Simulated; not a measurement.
# armchair GaN nanoribbon (N = 7, H edges): bands under strain

Wanted: the relaxed geometry and the bands of the armchair GaN nanoribbon (N = 7, H edges).

Program: an electronic-structure code. Level of theory: DFT PBE, plane waves, PAW; relaxation of a wire's period, in the first sound run; inputs show where later runs differ. Results are calculated unless marked as measured.

### Step 1. Set-up

The cell holds 18 atoms: 7 Ga, 7 N and 4 H. Cell: a = 19.263 Å, b = 7.000 Å, c = 5.550 Å, α = 90.0°, β = 90.0°, γ = 90.0°. Vacuum lies along a and b. The structure's axis is c.

Structure file:

```xyz
18
Lattice="19.2630 0.0000 0.0000 0.0000 7.0000 0.0000 0.0000 0.0000 5.5500" Properties=species:S:1:pos:R:3
Ga    4.8250    3.5000    0.0000
Ga    8.0293    3.5000    0.0000
Ga   11.2336    3.5000    0.0000
Ga   14.4379    3.5000    0.0000
N     4.8250    3.5000    1.8500
N     8.0293    3.5000    1.8500
N    11.2336    3.5000    1.8500
N    14.4379    3.5000    1.8500
H     3.9417    3.5000    2.3600
H    15.3212    3.5000    2.3600
Ga    6.4272    3.5000    2.7750
Ga    9.6315    3.5000    2.7750
Ga   12.8358    3.5000    2.7750
N     6.4272    3.5000    4.6250
N     9.6315    3.5000    4.6250
N    12.8358    3.5000    4.6250
H     3.5000    3.5000    4.7850
H    15.7629    3.5000    4.7850
```

### Step 2. Relaxation of atoms and period

Band widths follow the bond lengths, so the wire is relaxed first. The atoms and the third cell vector are free; the box across stays fixed as vacuum. A Fermi-Dirac smearing is set since the result may be a metal. The pressure printed is a third of the stress's trace over the whole box, vacuum included; only the stress along the axis is relaxed.

input.yaml reads:

```yaml
crystal:
  lattice:
    - [19.263, 0.0, 0.0]
    - [0.0, 7.0, 0.0]
    - [0.0, 0.0, 5.55]
  atoms:
    - { symbol: Ga, position: [0.250481175, 0.5, 0.0] }
    - { symbol: Ga, position: [0.416825669, 0.5, 0.0] }
    - { symbol: Ga, position: [0.583170163, 0.5, 0.0] }
    - { symbol: Ga, position: [0.749514658, 0.5, 0.0] }
    - { symbol: "N", position: [0.250481175, 0.5, 0.333333333] }
    - { symbol: "N", position: [0.416825669, 0.5, 0.333333333] }
    - { symbol: "N", position: [0.583170163, 0.5, 0.333333333] }
    - { symbol: "N", position: [0.749514658, 0.5, 0.333333333] }
    - { symbol: H, position: [0.204624044, 0.5, 0.425225225] }
    - { symbol: H, position: [0.795371788, 0.5, 0.425225225] }
    - { symbol: Ga, position: [0.333653422, 0.5, 0.5] }
    - { symbol: Ga, position: [0.499997916, 0.5, 0.5] }
    - { symbol: Ga, position: [0.66634241, 0.5, 0.5] }
    - { symbol: "N", position: [0.333653422, 0.5, 0.833333333] }
    - { symbol: "N", position: [0.499997916, 0.5, 0.833333333] }
    - { symbol: "N", position: [0.66634241, 0.5, 0.833333333] }
    - { symbol: H, position: [0.181695478, 0.5, 0.862162162] }
    - { symbol: H, position: [0.818300354, 0.5, 0.862162162] }
kpoints:
  mp_grid: { grid: [1, 1, 15] }
scf:
  occupations: { method: fermi_dirac, width: 0.05 }
hamiltonian:
  xc: pbe
relax:
  cell: { fix: [a, b, alpha, beta, gamma] }
  max_steps: 45
  f_tol: 0.03
```

Launch:

```bash
> dft run input.yaml --threads 4 --pin off --max-ram 16384MiB --backend cpu --events-out ev --progress --plain --runs-dir out
```

Numbers of over 12 decimals in the logs are rounded to 6 here.

The program printed:

```text
Engine: dft, aarch64-unknown-linux-gnu
Pseudopotentials: kind: paw
Pseudopotential: Ga, paw, valence charge 13, recommended cutoff 420 eV (normal), Ga.paw
Pseudopotential: N, paw, valence charge 5, recommended cutoff 420 eV (normal), N.paw
Pseudopotential: H, paw, valence charge 1, recommended cutoff 420 eV (normal), H.paw
Functional definition: PBE
  parameter kappa = 0.804
  parameter beta = 0.066725
  exchange = pbe_x(kappa = kappa, mu = beta*pi^2/3)
  correlation = pbe_c(beta = beta)
Crystal: 18 atoms, lattice volume = 748.368 Å³
Basis set: ecut = 420 eV, 14621 PW (Γ), exchange–correlation on 270×96×80 points (8 copies of the dense FFT grid, shifted against one another)
Bands: 83, of which v1, the nominal top of the filled ones, is band 65 counted from 1 (64 counted from 0)
Symmetry: 4 space group operations
Space group: Pmm2 (ITA 25), of the structure as read, at distance tolerance 9.1e-5 Å
k-points: 8 of 15 (time reversal used)
Non-local potential: Ga, projectors of the file, l = 0: 2, l = 1: 2, l = 2: 3, l = 3: 1
Non-local potential: N, projectors of the file, l = 0: 2, l = 1: 2, l = 2: 1
Non-local potential: H, projectors of the file, l = 0: 2, l = 1: 1
PAW form: soft (Blöchl's): semilocal exchange-correlation on the pseudo side does not see the compensation charge
PAW one-centre angular grid: Ga, 590 points (default); XC on 64 Gauss nodes
PAW one-centre angular grid: N, 110 points (default); XC on 64 Gauss nodes
PAW one-centre angular grid: H, 110 points (default); XC on 64 Gauss nodes
Initial density: superposition of atomic densities (neutral atoms: chi_scale 0, normalization atom), corrected by the library's trained network
Initial wavefunctions: pseudopotential atomic-orbital guess
Functional: x = pbe(κ = 0.804, μ = 0.219515), c = pbe(β = 0.066725)
SCF iter   1: F=—  HF=-29233.615276 eV  |F-HF|=—  |Δ(HF+E_count)|=         —  Δρ=2.17e-3  dr2=2.57e-2  ethr=1.77e-3  ⟨swp⟩=6.2  Hψ=2917  notcnv=0  defer=8
preconditioner: auto → Resta (q_TF=auto, 2.038 Å⁻¹)  ε∞=2.1  [insulator: Δε(μ)=2.558 eV  Ē_g=14.847 eV  σ=0.050 eV  W_gap=1.00  n_scr=102 (ndim 8)  ℏωp=15.5 eV  f_vac=0.633  D(μ)=0.00/eV (n_scr^D=0)  ε∞_Penn≈2.1  vacuum switching on, ρ_ref=1.6e-2 e/Å³]
SCF iter   2: F=—  HF=-29233.627609 eV  |F-HF|=—  |Δ(HF+E_count)|=   1.23e-2  Δρ=9.43e-4  dr2=5.50e-3  ethr=1.98e-5  ⟨swp⟩=2.0  Hψ=994  notcnv=0  defer=102
SCF iter   3: F=—  HF=-29233.632405 eV  |F-HF|=—  |Δ(HF+E_count)|=   4.80e-3  Δρ=5.18e-4  dr2=1.53e-3  ethr=4.23e-6  ⟨swp⟩=2.0  Hψ=848  notcnv=0  defer=102
SCF iter   4: F=—  HF=-29233.633152 eV  |F-HF|=—  |Δ(HF+E_count)|=   7.48e-4  Δρ=1.21e-4  dr2=1.25e-4  ethr=1.17e-6  ⟨swp⟩=2.0  Hψ=1122  notcnv=0  defer=102
SCF iter   5: F=—  HF=-29233.633156 eV  |F-HF|=—  |Δ(HF+E_count)|=   3.65e-6  Δρ=6.57e-5  dr2=3.58e-5  ethr=9.63e-8  ⟨swp⟩=2.0  Hψ=1080  notcnv=0  defer=102
SCF iter   6: F=—  HF=-29233.633046 eV  |F-HF|=—  |Δ(HF+E_count)|=   1.10e-4  Δρ=1.86e-5  dr2=2.18e-6  ethr=2.75e-8  ⟨swp⟩=2.0  Hψ=848  notcnv=0  defer=102
SCF iter   7: F=—  HF=-29233.633050 eV  |F-HF|=—  |Δ(HF+E_count)|=   3.99e-6  Δρ=7.67e-6  dr2=3.49e-7  ethr=1.68e-9  ⟨swp⟩=2.0  Hψ=1082  notcnv=0  defer=102
SCF iter   8: F=-29233.633050 eV  HF=-29233.633050 eV  |F-HF|=4.54e-8  |Δ(HF+E_count)|=   2.31e-7  Δρ=1.67e-6  dr2=1.61e-8  ethr=7.69e-11  ⟨swp⟩=5.0  Hψ=2320  notcnv=0
SCF 1 converged in 8 iterations: F = -29233.633050 eV  dr2 = 1.61e-8
  greatest PAW one-centre occupation: 0.996 electrons in one spin orbital (limit 2), on the Ga atom at site 3 (counted from 0), in its partial waves of l = 2
relax step   1: F+E_penalty+E_count = -29233.63305010 eV  Δ(F+E_penalty+E_count) = +0.000e0 eV  max|allowed force component| = 5.340e-1 eV/Å  Δτ_max = 0.0000 Å  P = +0.185 GPa  Ω = 748.368 Å³  fix = [a, b, alpha, beta, gamma]  reactions: a +0.165, b +0.208 GPa  (8 SCF iters, dr2 threshold 1.00e-7 eV, accepted)
Crystal: 18 atoms, lattice volume = 749.771 Å³
Basis set: ecut = 420 eV, 14633 PW (Γ), exchange–correlation on 270×96×80 points (8 copies of the dense FFT grid, shifted against one another)
Initial density: handed on by an earlier stage of this run
Initial wavefunctions: those handed on with the density
iter 1 solved again at ethr=6.38e-5 eV; its pass at ethr=3.10e-3 eV (dr2=8.29e-2 eV) is discarded
SCF iter   1: F=—  HF=-29233.741864 eV  |F-HF|=—  |Δ(HF+E_count)|=         —  Δρ=3.89e-3  dr2=8.51e-2  ethr=6.38e-5  ⟨swp⟩=3.5  Hψ=2799  notcnv=0
preconditioner: auto → Resta (q_TF=auto, 2.037 Å⁻¹)  ε∞=2.1  [insulator: Δε(μ)=2.616 eV  Ē_g=14.825 eV  σ=0.050 eV  W_gap=1.00  n_scr=102 (ndim 8)  ℏωp=15.5 eV  f_vac=0.633  D(μ)=0.00/eV (n_scr^D=0)  ε∞_Penn≈2.1  vacuum switching on, ρ_ref=1.6e-2 e/Å³]
SCF iter   2: F=—  HF=-29233.720108 eV  |F-HF|=—  |Δ(HF+E_count)|=   2.18e-2  Δρ=1.85e-3  dr2=1.34e-2  ethr=6.38e-5  ⟨swp⟩=2.8  Hψ=999  notcnv=0
SCF iter   3: F=—  HF=-29233.718876 eV  |F-HF|=—  |Δ(HF+E_count)|=   1.23e-3  Δρ=8.38e-4  dr2=5.24e-3  ethr=1.03e-5  ⟨swp⟩=2.1  Hψ=1180  notcnv=0
SCF iter   4: F=—  HF=-29233.717917 eV  |F-HF|=—  |Δ(HF+E_count)|=   9.60e-4  Δρ=2.39e-4  dr2=2.72e-4  ethr=4.03e-6  ⟨swp⟩=2.0  Hψ=1182  notcnv=0
SCF iter   5: F=—  HF=-29233.717849 eV  |F-HF|=—  |Δ(HF+E_count)|=   6.80e-5  Δρ=7.55e-5  dr2=3.49e-5  ethr=2.09e-7  ⟨swp⟩=2.0  Hψ=927  notcnv=0
SCF iter   6: F=—  HF=-29233.717851 eV  |F-HF|=—  |Δ(HF+E_count)|=   2.05e-6  Δρ=2.51e-5  dr2=3.99e-6  ethr=2.68e-8  ⟨swp⟩=2.0  Hψ=940  notcnv=0
SCF iter   7: F=-29233.717852 eV  HF=-29233.717851 eV  |F-HF|=1.00e-7  |Δ(HF+E_count)|=   8.76e-7  Δρ=8.69e-6  dr2=4.76e-7  ethr=1.38e-9  ⟨swp⟩=5.0  Hψ=2155  notcnv=0
SCF 2 converged in 7 iterations: F = -29233.717852 eV  dr2 = 4.76e-7
relax step   2: F+E_penalty+E_count = -29233.71785157 eV  Δ(F+E_penalty+E_count) = -8.480e-2 eV  max|allowed force component| = 2.389e-1 eV/Å  Δτ_max = 0.0544 Å  P = +0.088 GPa  Ω = 749.771 Å³  energy of the carried Pulay correction = -9.875e-4 eV  fix = [a, b, alpha, beta, gamma]  reactions: a +0.051, b +0.207 GPa  (7 SCF iters, dr2 threshold 1.80e-6 eV, accepted)
Crystal: 18 atoms, lattice volume = 750.997 Å³
Basis set: ecut = 420 eV, 14673 PW (Γ), exchange–correlation on 270×96×80 points (8 copies of the dense FFT grid, shifted against one another)
iter 1 solved again at ethr=1.21e-5 eV; its pass at ethr=3.10e-3 eV (dr2=1.58e-2 eV) is discarded
SCF iter   1: F=—  HF=-29233.729983 eV  |F-HF|=—  |Δ(HF+E_count)|=         —  Δρ=1.53e-3  dr2=1.36e-2  ethr=1.21e-5  ⟨swp⟩=2.5  Hψ=2577  notcnv=0
preconditioner: auto → Resta (q_TF=auto, 2.037 Å⁻¹)  ε∞=2.1  [insulator: Δε(μ)=2.617 eV  Ē_g=14.813 eV  σ=0.050 eV  W_gap=1.00  n_scr=102 (ndim 8)  ℏωp=15.4 eV  f_vac=0.632  D(μ)=0.00/eV (n_scr^D=0)  ε∞_Penn≈2.1  vacuum switching on, ρ_ref=1.6e-2 e/Å³]
SCF iter   2: F=—  HF=-29233.726568 eV  |F-HF|=—  |Δ(HF+E_count)|=   3.41e-3  Δρ=6.79e-4  dr2=1.92e-3  ethr=1.04e-5  ⟨swp⟩=2.0  Hψ=848  notcnv=0
SCF iter   3: F=—  HF=-29233.726452 eV  |F-HF|=—  |Δ(HF+E_count)|=   1.16e-4  Δρ=3.47e-4  dr2=9.06e-4  ethr=1.48e-6  ⟨swp⟩=2.2  Hψ=1184  notcnv=0
SCF iter   4: F=—  HF=-29233.726236 eV  |F-HF|=—  |Δ(HF+E_count)|=   2.16e-4  Δρ=9.36e-5  dr2=3.75e-5  ethr=6.97e-7  ⟨swp⟩=2.0  Hψ=1178  notcnv=0
SCF iter   5: F=—  HF=-29233.726244 eV  |F-HF|=—  |Δ(HF+E_count)|=   7.72e-6  Δρ=2.89e-5  dr2=5.85e-6  ethr=2.89e-8  ⟨swp⟩=2.0  Hψ=928  notcnv=0
SCF iter   6: F=-29233.726243 eV  HF=-29233.726244 eV  |F-HF|=5.60e-7  |Δ(HF+E_count)|=   4.79e-7  Δρ=1.21e-5  dr2=1.15e-6  ethr=1.38e-9  ⟨swp⟩=5.0  Hψ=2351  notcnv=0
SCF 3 converged in 6 iterations: F = -29233.726243 eV  dr2 = 1.15e-6
relax step   3: F+E_penalty+E_count = -29233.72624344 eV  Δ(F+E_penalty+E_count) = -8.392e-3 eV  max|allowed force component| = 5.142e-2 eV/Å  Δτ_max = 0.0231 Å  P = +0.068 GPa  Ω = 750.997 Å³  energy of the carried Pulay correction = -1.848e-3 eV  fix = [a, b, alpha, beta, gamma]  reactions: a +0.025, b +0.206 GPa  (6 SCF iters, dr2 threshold 1.80e-6 eV, accepted)
[...]
relax step   4: F+E_penalty+E_count = -29233.72640722 eV  Δ(F+E_penalty+E_count) = -1.638e-4 eV  max|allowed force component| = 1.301e-2 eV/Å  Δτ_max = 0.0032 Å  P = +0.067 GPa  Ω = 751.202 Å³  energy of the carried Pulay correction = -1.993e-3 eV  fix = [a, b, alpha, beta, gamma]  reactions: a -0.001, b +0.205 GPa  (6 SCF iters, dr2 threshold 1.65e-7 eV, accepted)
Initial wavefunctions: pseudopotential atomic-orbital guess (no wavefunctions were taken with the density)
iter 1 solved again at ethr=8.33e-8 eV; its pass at ethr=3.10e-3 eV (dr2=1.08e-4 eV) is discarded
SCF iter   1: F=—  HF=-29233.724537 eV  |F-HF|=—  |Δ(HF+E_count)|=         —  Δρ=6.92e-5  dr2=9.66e-7  ethr=8.33e-8  ⟨swp⟩=4.1  Hψ=5128  notcnv=0
preconditioner: auto → Resta (q_TF=auto, 2.037 Å⁻¹)  ε∞=2.1  [insulator: Δε(μ)=2.625 eV  Ē_g=14.811 eV  σ=0.050 eV  W_gap=1.00  n_scr=102 (ndim 8)  ℏωp=15.4 eV  f_vac=0.632  D(μ)=0.00/eV (n_scr^D=0)  ε∞_Penn≈2.1  vacuum switching on, ρ_ref=1.6e-2 e/Å³]
SCF iter   2: F=—  HF=-29233.727123 eV  |F-HF|=—  |Δ(HF+E_count)|=   2.59e-3  Δρ=3.47e-5  dr2=2.59e-7  ethr=7.43e-10  ⟨swp⟩=3.0  Hψ=1277  notcnv=0
SCF iter   3: F=—  HF=-29233.728374 eV  |F-HF|=—  |Δ(HF+E_count)|=   1.25e-3  Δρ=7.03e-6  dr2=1.06e-7  ethr=1.99e-10  ⟨swp⟩=3.0  Hψ=1337  notcnv=0
SCF iter   4: F=—  HF=-29233.728433 eV  |F-HF|=—  |Δ(HF+E_count)|=   5.95e-5  Δρ=1.13e-6  dr2=6.28e-9  ethr=8.15e-11  ⟨swp⟩=3.0  Hψ=1248  notcnv=0
SCF iter   5: F=—  HF=-29233.728436 eV  |F-HF|=—  |Δ(HF+E_count)|=   2.52e-6  Δρ=6.61e-7  dr2=3.86e-9  ethr=4.83e-12  ⟨swp⟩=3.0  Hψ=1244  notcnv=0
SCF iter   6: F=-29233.728436 eV  HF=-29233.728436 eV  |F-HF|=7.33e-9  |Δ(HF+E_count)|=   1.68e-7  Δρ=1.41e-7  dr2=1.49e-10  ethr=1.00e-12  ⟨swp⟩=4.0  Hψ=2816  notcnv=0
SCF 5 converged in 6 iterations: F = -29233.728436 eV  dr2 = 1.49e-10
relax step   5: F+E_penalty+E_count = -29233.72843612 eV  Δ(F+E_penalty+E_count) = -2.029e-3 eV  max|allowed force component| = 1.331e-2 eV/Å  Δτ_max = 0.0000 Å  P = +0.070 GPa  Ω = 751.202 Å³  fix = [a, b, alpha, beta, gamma]  reactions: a -0.006, b +0.218 GPa  stress off target by 2.52e-3 GPa on what of the cell is left free  SCF on the basis re-selected at this cell (its energy is not comparable with the rows above)  (6 SCF iters)
basis re-selected at this cell: Δ(F+E_penalty+E_count) = -2.029e-3 eV, ΔP = +0.003 GPa vs the last step (what re-selecting the basis moved, of the pressure what is left beyond the Pulay correction that the steps carried, after the strain that the cell walked since its last selection, with what the two solves' SCF thresholds leave and, on support functions, any second-order correction that the steps lacked; it is no m [...]
SCF converged after 6 iterations
Free energy (F): -29233.728436 eV
Harris-Foulkes:  -29233.728436 eV  (|F-HF|=7.33e-9)
Internal energy: -29233.728436 eV  (E = F + TS)
E sigma→0 (E₀):  -29233.728436 eV
Fermi energy:    -0.805045 eV
--- Per-component energies (eV) ---
  E_band       = -1516.442109
  E_kinetic    = 1767.503729
  E_local      = -48919.360687  (includes V_loc(G=0)·N_el)
  E_nonlocal   = 3313.152738
  E_hartree    = 23164.950571
  E_xc         = -929.296634
  E_vxc        = -972.340749  (∫ρ·V_xc dr)
  E_paw        = -14827.856558  (= ΣΔE_a)
  E_vpaw       = -3035.292815  (= ΣTr[D̂ρ^β])
  E_aug_tail   = -0.005313  (compensation charges beyond the density's cutoff)
  E_ewald      = 7197.183718
  E_smearing   = -0.000000  (= −TS)
  E_closure    = -0.000000  (closes the sum)
  Σ components = -29233.728436   (vs F -29233.728436, Δ=0.00e0)
--- Forces (eV/Å), atoms counted from 1 ---
  atom   1  Ga    -0.01146489     0.00000000    -0.00320553
  atom   2  Ga     0.00086170     0.00000000     0.00021081
  atom   3  Ga    -0.00086170     0.00000000     0.00021081
  atom   4  Ga     0.01146489     0.00000000    -0.00320553
  atom   5  N      0.00057052     0.00000000     0.01330695
  atom   6  N      0.00150291     0.00000000     0.00076528
  atom   7  N     -0.00150291     0.00000000     0.00076528
  atom   8  N     -0.00057052     0.00000000     0.01330695
  atom   9  H      0.00557769     0.00000000    -0.00963176
  atom  10  H     -0.00557769     0.00000000    -0.00963176
  atom  11  Ga    -0.00261217     0.00000000    -0.00143673
  atom  12  Ga     0.00000000     0.00000000    -0.00327102
  atom  13  Ga     0.00261217     0.00000000    -0.00143673
  atom  14  N      0.00310187     0.00000000    -0.00093583
  atom  15  N      0.00000000     0.00000000     0.00042127
  atom  16  N     -0.00310187     0.00000000    -0.00093583
  atom  17  H      0.00462791     0.00000000     0.00235092
  atom  18  H     -0.00462791     0.00000000     0.00235092
  max |Σ_I F_I| component: 1.53e-6 eV/Å
--- Stress (GPa, compression-positive) ---
       -0.005555       0.000000       0.000000
        0.000000       0.218065       0.000000
        0.000000       0.000000      -0.002516
  P = ⅓ Tr σ = 0.0700 GPa (0.700 kbar)
--- Relaxed structure (4 steps of the walk, 4 accepted, 1 SCFs on fresh bases) ---
  F+E_penalty+E_count = -29233.72843612 eV   max|allowed force component| = 1.331e-2 eV/Å   (the final SCF, on the basis selected at the relaxed cell)
  cell:  # Å, volume = 751.2024 Å³
    - [19.263, 0.0, 0.0]
    - [0.0, 7.0, 0.0]
    - [0.0, 0.0, 5.571024]
  atoms:
    - { symbol: Ga, position: [0.248698, 0.5, -0.00311892] }
    - { symbol: Ga, position: [0.416563, 0.5, 0.0041414] }
    - { symbol: Ga, position: [0.583437, 0.5, 0.0041414] }
    - { symbol: Ga, position: [0.751302, 0.5, -0.00311892] }
    - { symbol: N, position: [0.253565, 0.5, 0.325418] }
    - { symbol: N, position: [0.416832, 0.5, 0.337007] }
    - { symbol: N, position: [0.583168, 0.5, 0.337007] }
    - { symbol: N, position: [0.746435, 0.5, 0.325418] }
    - { symbol: H, position: [0.207973, 0.5, 0.418044] }
    - { symbol: H, position: [0.792027, 0.5, 0.418044] }
    - { symbol: Ga, position: [0.333886, 0.5, 0.504902] }
    - { symbol: Ga, position: [0.5, 0.5, 0.504005] }
    - { symbol: Ga, position: [0.666114, 0.5, 0.504902] }
    - { symbol: N, position: [0.332990, 0.5, 0.837430] }
    - { symbol: N, position: [0.5, 0.5, 0.837248] }
    - { symbol: N, position: [0.667010, 0.5, 0.837430] }
    - { symbol: H, position: [0.178323, 0.5, 0.859604] }
    - { symbol: H, position: [0.821677, 0.5, 0.859604] }
```

It took 52 s on 4 threads of Arm Neoverse V2, shared host; peak memory 1.6 GiB; 3.3 min of CPU time.

The steps of the relaxation:

```csv
step,energy less that of the first step (eV),largest force component (eV/Å),pressure (GPa),volume (Å³)
1,0.0000,0.5340,0.18,748.37
2,-0.0848,0.2389,0.09,749.77
3,-0.0932,0.0514,0.07,751.00
4,-0.0934,0.0130,0.07,751.20
5*,-0.0954,0.0133,0.07,751.20
```

Relaxation steps marked * repeat the geometry before them on a plane-wave basis chosen anew for their cell, so energy and pressure can jump there.

Forces are held to the 4 operations that the run works with; a distortion that breaks them can't arise in this run.

```csv
cell as run,before,after,change
c (Å),5.550,5.571,+0.4 %
```

The atoms that moved most (Å, along periodic axes as changes of fractional coordinates times the final cell, across vacuum about the mean position):

```csv
atom,dx,dy,dz,length
H9,0.064,0.000,-0.040,0.076
H10,-0.064,0.000,-0.040,0.076
N8,-0.059,0.000,-0.044,0.074
N5,0.059,0.000,-0.044,0.074
H18,0.065,0.000,-0.014,0.067
H17,-0.065,0.000,-0.014,0.067
Ga1,-0.034,0.000,-0.017,0.039
Ga4,0.034,0.000,-0.017,0.039
```

The relaxed structure:

```cif
data_structure
_symmetry_space_group_name_H-M 'P 1'
_symmetry_Int_Tables_number 1
_cell_length_a 19.2630
_cell_length_b 7.0000
_cell_length_c 5.5710
_cell_angle_alpha 90.000
_cell_angle_beta 90.000
_cell_angle_gamma 90.000
_cell_volume 751.20
loop_
_atom_site_label
_atom_site_type_symbol
_atom_site_fract_x
_atom_site_fract_y
_atom_site_fract_z
_atom_site_occupancy
Ga1 Ga 0.24870 0.50000 0.99688 1
Ga2 Ga 0.41656 0.50000 0.00414 1
Ga3 Ga 0.58344 0.50000 0.00414 1
Ga4 Ga 0.75130 0.50000 0.99688 1
N5 N 0.25356 0.50000 0.32542 1
N6 N 0.41683 0.50000 0.33701 1
N7 N 0.58317 0.50000 0.33701 1
N8 N 0.74644 0.50000 0.32542 1
H9 H 0.20797 0.50000 0.41804 1
H10 H 0.79203 0.50000 0.41804 1
Ga11 Ga 0.33389 0.50000 0.50490 1
Ga12 Ga 0.50000 0.50000 0.50400 1
Ga13 Ga 0.66611 0.50000 0.50490 1
N14 N 0.33299 0.50000 0.83743 1
N15 N 0.50000 0.50000 0.83725 1
N16 N 0.66701 0.50000 0.83743 1
H17 H 0.17832 0.50000 0.85960 1
H18 H 0.82168 0.50000 0.85960 1
```

Numbers from this step:

- cell length along the wire: 5.571 Å

The cell's length comes to 5.571 Å with spin left out.

(Part 1 of 3 ends here.)

[Logs are printed without paths, hosts, clocks, repeated set-up lines and the standing remarks that a program may print on its own settings, such as how far it seeks lower states.]

[Hosts, paths, dates, database ids (printed as entryN), source tags and the programs' standing remarks are cut or masked in the printed files.]
